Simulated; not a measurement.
Suppose Mg5Te3 takes space group Pmmm (No. 47), with Mg on 1c, 1a, 1f and 2r; Te on 2s and 1h. A trial structure of Mg5Te3 was built thus: species swapped into a database cell of Ti3Al5, with Te on the Ti sites and Mg on the Al sites.

Computed with an electronic-structure code, DFT PBE, scalar-relativistic, plane waves, PAW. Cutoff 420 eV, Γ-centred mesh, Gaussian smearing, no spin polarisation.

Energies over the elements count from the elements' standard structures at the same level, with no fitted energy shifts.

Question: Predict the relaxed structure.

Answer:

Space group Pmmm (No. 47). a = 4.120 Å, b = 4.371 Å, c = 11.230 Å, α = 90.00°, β = 90.00°, γ = 90.00°
```csv
atom,site,symmetry,x,y,z
Mg,1c,mmm,0.0000,0.0000,0.5000
Mg,1a,mmm,0.0000,0.0000,0.0000
Mg,1f,mmm,0.5000,0.5000,0.0000
Mg,2r,mm2,0.0000,0.5000,0.7330
Te,2s,mm2,0.5000,0.0000,0.8033
Te,1h,mmm,0.5000,0.5000,0.5000
```

Around Mg on a site of symmetry mmm lie 4 Te at 3.00 Å and 4 Mg at 3.41 Å; around Mg on a second site of symmetry mmm lie 4 Mg at 3.00 Å, 4 Te at 3.02 Å and 4 Mg at 3.71 Å; Mg on a third site of symmetry mmm is surrounded by 4 Mg at 3.00 Å, 4 Te at 3.11 Å and 4 Mg at 3.64 Å; Te on a site of symmetry mm2 has 8 Mg at 3.02–3.11 Å; 2 more sites not described. Another local minimum with the same sites may exist.

Question: And its energy and gap?

Answer: The formation energy is −0.37 eV/atom. The gap on the 8×8×4 mesh of the 8-atom cell is 0 eV (a metal).

The last run used Gaussian smearing of 0.10 eV. Spin–orbit coupling, which can matter for Te, is left out. The reference form of Te is held partly by dispersion forces, which this level lacks. A structure relaxed within its symmetry needn't be a true minimum. Another cell of the same search, in P2_1/m, lies 107 meV/atom lower, so this cell isn't the stable form at this level.

Run times: 3 of the runs behind this (PBE cell relaxation; inputs of 8 to 16 atoms) needed 32 s to 2.6 min of wall time each, on 1 to 4 threads of Intel Xeon 6975P-C (Granite Rapids). Launch command of the longest: `dft run input.yaml --threads 1 --pin off --max-ram 2560MiB --backend cpu --events-out ev --progress --plain --runs-dir out`. The hosts were shared with other jobs. The program was a development build.
